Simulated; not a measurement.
## Sb started on an In site and an In vacancy, 3.37 Å apart on the ideal sites in bixbyite In2O3, 79 atoms, charge 0

Theory: DFT, PBEsol, PAW, plane waves.

Command:

```sh
dft run in.yaml --threads 8 --pin off --max-ram 118750MiB --runs-dir r --events-out ev --progress --plain --backend cuda --devices 0,
```

The input less its lattice and atoms (starting moments on atoms near the defect: 1 μB in all):

```yaml
crystal:
  symmetry: { detect: false }
kpoints:
  mp_grid: { grid: [1, 1, 1], shift: [0.25, 0.25, 0.25] }
hamiltonian:
  xc: pbesol
magnetization:
  spin_polarized: true
scf:
  occupations: { method: fermi_dirac, width: 0.01 }
relax:
  f_tol: 0.03
  max_steps: 80
  escape_saddle: false
  adjacent_minimum: "off"
output:
  forces: true
  eigenvalues: true
  populations: true
```

Start:

```xyz
79
Lattice="10.1614 0.0000 0.0000 0.0000 10.1614 0.0000 0.0000 0.0000 10.1614" Properties=species:S:1:pos:R:3 pbc="T T T"
In    2.5404    2.5290    2.5389
In    4.7166    0.0059    2.5512
In    0.3282    0.0365    7.6150
In    2.5025    4.7382    0.0121
In    7.6256    0.3268    0.0040
In    0.0185    2.5364    4.7539
In    0.0041    7.6223    0.3508
In    0.3372    5.0928    2.5606
In    2.5234    0.3608    5.0493
In    7.6109    5.4117   10.1368
In    2.5235    9.7916    0.0354
In    5.0984    2.5385    5.4475
In    5.4258   10.1486    7.6121
In    9.8260    0.0235    2.5065
In    7.6263    2.5532    2.5421
In    7.5992    4.7462    5.0879
In    2.5708    5.4042    5.0763
In    0.0052    7.6112    5.3979
In    0.0105    2.5751    9.7938
In    2.5486    7.5974    2.5362
In    5.0430    7.6034    4.7419
In    2.5676    2.5647    7.6082
In    4.7323    5.0839    7.5889
In    7.6220    7.6288    7.6055
In    2.5165    7.6222    7.5953
In    7.6147    7.6491    2.5675
In    7.6514    2.5482    7.5893
In    9.8400    5.0820    7.6234
In    7.6386    9.8016    5.0928
In    5.0793    7.5988    9.8191
O     3.9865    1.5849    3.8755
O     6.2011    3.5297    3.8872
O     1.1502    1.5571    6.2588
O     3.8605    3.9920    1.5718
O     3.8683    6.1813    3.4879
O     6.2697    1.1000    1.6356
O     1.5368    3.8484    3.9555
O     3.4950    3.8827    6.1874
O     1.5612    6.2916    1.1791
O     1.1142    3.5027    1.1979
O     1.2008    1.1420    3.5193
O     3.5233    1.2243    1.0958
O     6.1964    6.6289    1.1959
O     3.9369    8.5983    1.1760
O     8.6048    8.9472    1.1507
O     6.6326    3.9166    1.1115
O     8.9754    1.1160    8.5985
O     6.6757    1.2426    6.2398
O     8.5861    1.2163    3.9569
O     3.8939    1.0987    6.6790
O     9.0471    3.5386    6.2855
O     9.0814    1.5351    1.2233
O     8.9564    3.9260    3.4974
O     8.9902    6.1881    1.5390
O     1.1587    8.5984    8.9723
O     1.2212    6.2277    6.6575
O     1.2215    3.9523    8.6061
O     1.1263    6.6490    3.8815
O     6.2861    9.0397    3.4894
O     1.1828    9.0362    1.5194
O     3.5054    8.9646    3.9461
O     1.5926    8.9701    6.1894
O     3.5031    6.2741    9.0334
O     3.9741    3.4980    8.9121
O     6.1911    1.5556    8.9434
O     1.5557    1.2005    9.0263
O     9.0554    6.6531    8.9776
O     8.9471    9.0723    6.6352
O     6.6578    8.9832    9.0396
O     6.2049    8.5914    6.2790
O     3.9301    6.6613    6.2759
O     9.0305    8.5512    3.9032
O     6.2738    6.2163    8.5878
O     6.2740    3.9632    6.6083
O     3.9146    9.0565    8.6036
O     8.6009    6.3094    6.1799
O     6.6368    6.2983    3.9748
O     8.5627    3.8712    9.0855
Sb    5.4446    5.0790    2.5287
```

Steps:

```tsv
step	energy less the first (eV)	largest force component (eV/Å)
start	0.000	2.215
1	-2.554	0.720
2	-2.834	0.479
3	-2.895	0.136
4	-2.911	0.092
5	-2.913	0.043
6	-2.914	0.010
```

End:

```
In O Sb
1.0
    10.16144    0.00000    0.00000
     0.00000   10.16144    0.00000
     0.00000    0.00000   10.16144
In O Sb
30 48 1
Direct
  0.25715 0.24997 0.24848
  0.46557 0.00360 0.24447
  0.03320 0.00043 0.74916
  0.25839 0.46286 0.00136
  0.74459 0.03832 0.00111
  0.00137 0.24913 0.46554
  0.00104 0.75047 0.03279
  0.03515 0.49845 0.24774
  0.24952 0.03349 0.49821
  0.75168 0.53371 0.99898
  0.24936 0.96814 0.00081
  0.49667 0.24951 0.53586
  0.53268 0.00190 0.75137
  0.96663 0.00210 0.24813
  0.74691 0.24721 0.24815
  0.75290 0.46507 0.49991
  0.24989 0.53178 0.49988
  0.00082 0.75034 0.53182
  0.00206 0.25056 0.96662
  0.25084 0.75004 0.24622
  0.49884 0.75382 0.46703
  0.25082 0.24901 0.75210
  0.46662 0.49791 0.75057
  0.75032 0.75148 0.75068
  0.24872 0.75033 0.74848
  0.75096 0.75408 0.24669
  0.74927 0.25019 0.74961
  0.96654 0.49986 0.75012
  0.74948 0.96659 0.49848
  0.49634 0.75031 0.96282
  0.39165 0.15350 0.38496
  0.59499 0.35548 0.37746
  0.11034 0.15486 0.61848
  0.38495 0.41160 0.16979
  0.39625 0.60663 0.34289
  0.63091 0.09672 0.16612
  0.15551 0.38170 0.38792
  0.34464 0.38164 0.60806
  0.15575 0.61619 0.10833
  0.11664 0.34578 0.11739
  0.11713 0.11034 0.34688
  0.33220 0.10840 0.12237
  0.59576 0.64947 0.12488
  0.38998 0.84224 0.11559
  0.84467 0.88335 0.10710
  0.66629 0.40388 0.13530
  0.88182 0.11010 0.84591
  0.65333 0.11982 0.60451
  0.84492 0.11881 0.39009
  0.38044 0.10844 0.65459
  0.89052 0.34559 0.61855
  0.89224 0.15769 0.11751
  0.88143 0.38871 0.34658
  0.88206 0.61301 0.15366
  0.10970 0.84583 0.88087
  0.11665 0.60983 0.65265
  0.11719 0.39087 0.84663
  0.11598 0.65338 0.38102
  0.61647 0.88476 0.34628
  0.11532 0.88734 0.15435
  0.34474 0.87970 0.38781
  0.15366 0.88186 0.60842
  0.34488 0.61847 0.88715
  0.38724 0.34868 0.87728
  0.61432 0.15184 0.87504
  0.15214 0.11742 0.88908
  0.89004 0.65449 0.88091
  0.88158 0.89028 0.65309
  0.65294 0.87982 0.89197
  0.60997 0.84571 0.61877
  0.38958 0.65329 0.61487
  0.89023 0.84519 0.38076
  0.61851 0.60956 0.84844
  0.61882 0.39148 0.64987
  0.38001 0.89018 0.84342
  0.84378 0.61935 0.60751
  0.65402 0.60898 0.37798
  0.84495 0.38188 0.89131
  0.53736 0.49880 0.24775
```

The calculation finished and met its thresholds.

Time: 16 s of wall time on one NVIDIA GB300 with 8 processor threads, on a host shared with other runs; peak host memory 2.2 GiB.

Task: How much energy did the relaxation gain, and which atom moved most?

Result: 2.91 eV in 6 steps, from a start with small random displacements; atom 46 (O) moved 0.35 Å, the median atom 0.05 Å (drift of the whole cell removed).

The moment started at 1 μB and ended at 1.0 μB; no other spin state is shown. The one k point has no symmetry partners, which can distort the end along one axis.
